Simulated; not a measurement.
# Kick test of a cell of CaSe

The cell was relaxed from a distorted copy of a database structure.

Level of theory: DFT PBE, scalar-relativistic, plane waves, PAW. Plane waves to 420 eV, a k mesh through Γ of 8×8×8 on the computed 2-atom cell and Gaussian smearing (0.02 eV); no spin polarisation.

The cell below (2 atoms, space group Fm-3m (No. 225)) is relaxed within its symmetry.

```xyz
2
Lattice="0.0000 2.9787 2.9787 2.9787 0.0000 2.9787 2.9787 2.9787 0.0000" Properties=species:S:1:pos:R:3 pbc="T T T"
Ca    2.9787    2.9787    2.9787
Se    0.0000    0.0000    0.0000
```

For the test a repeat of it with 8 atoms (edges 4.21, 7.30, 7.30 Å) was strained at random (σ = 1.5 % a component), the atoms were moved at random (σ = 0.10 Å), and all was relaxed again on a coarse 4×2×2 mesh (in the run’s order of axes) with 0.10 eV smearing, with no symmetry imposed.

Question: Is the structure stable against such a distortion?

Answer: It returns, within 1 meV/atom of the unmoved cell on that mesh and with the same symmetry when read at 0.1 Å. No instability shows in this cell; modes of other wave vectors, which need another repeat, aren't tested.

Wall times, where recorded: PBE single point (8 atoms), 18 s; PBE cell relaxation (2 runs, 2 to 8 atoms), 11 to 93 s each. They ran on one thread of Intel Xeon at 2.5 GHz (Skylake/Cascade Lake). The times give a sense of scale, and aren't a controlled comparison. The hosts were shared with other jobs. The program was a development build.
